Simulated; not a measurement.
# Guessed and relaxed cells of Cd4Se

Recipe of this trial structure of Cd4Se: species swapped into a database cell of OsCl4 (Cmmm, No. 65), with Se on the Os sites and Cd on the Cl sites. The dimensions are guesses.

start.xyz

```xyz
5
Lattice="3.9915 -4.2461 0.0000 3.9915 4.2461 0.0000 0.0000 0.0000 3.5515" Properties=species:S:1:pos:R:3 pbc="T T T"
Cd    2.2326    0.0000    0.0000
Cd    3.9915    2.7044    1.7758
Cd    3.9915   -2.7044    1.7758
Cd    5.7505    0.0000    0.0000
Se    0.0000    0.0000    0.0000
```

Level of theory: DFT PBE, scalar-relativistic, plane waves, PAW. Cutoff 420 eV, Gaussian smearing, Γ-centred meshes. Cell and atoms relax first on a coarse mesh, the cell is then made exact in the group found at 0.06 to 0.08 Å, and last on a converged mesh; the steps can't lower the symmetry of their start. No spin polarisation.

end.xyz

```xyz
5
Lattice="4.1867 -4.3486 0.0000 4.1867 4.3486 0.0000 0.0000 0.0000 3.6426" Properties=species:S:1:pos:R:3 pbc="T T T"
Cd    4.1867   -1.5531    0.0000
Cd    2.1904    0.0000    1.8213
Cd    6.1829    0.0000    1.8213
Cd    4.1867    1.5531    0.0000
Se    0.0000    0.0000    0.0000
```

The symmetry stays Cmmm (No. 65). The volume per atom grows by 10.2 %, from 24.1 to 26.5 Å³. The shortest distance goes from 2.23 Å (Cd–Se) to 2.80 Å (Cd–Se). The end is written in a standard setting, so origin, axes and order of atoms can differ from the start's.

For Cd4Se, the volume per atom is 26.53 Å³. The density is 6.62 g/cm³, the formation energy is −0.02 eV/atom and the gap on the 6×6×8 mesh of the 5-atom cell is 0 eV (a metal).

Formation energies are uncorrected and refer to the elements' standard structures at the same level. The formation energy is too near zero to say whether this cell lies below the elements.

The last run used Gaussian smearing of 0.10 eV. The k mesh leaves some 4 meV/atom of noise in the energy of each metallic cell. The reference form of Se is held partly by dispersion forces, which this level lacks. Symmetry constrained the relaxation, so the result can be a saddle point. Another cell of the same search, in P-4m2, lies 97 meV/atom lower, so this cell isn't the stable form at this level.

Cost: 3 of the runs behind this (PBE cell relaxation; inputs of 5 atoms) needed 35 s to 4.9 min of wall time each, on one thread of Arm Neoverse V1. Launch command: `dft run input.yaml --threads 1 --pin off --max-ram 2560MiB --backend cpu --events-out ev --progress --plain --runs-dir out`. The hosts were shared, so the times are rough. The program was a development build.
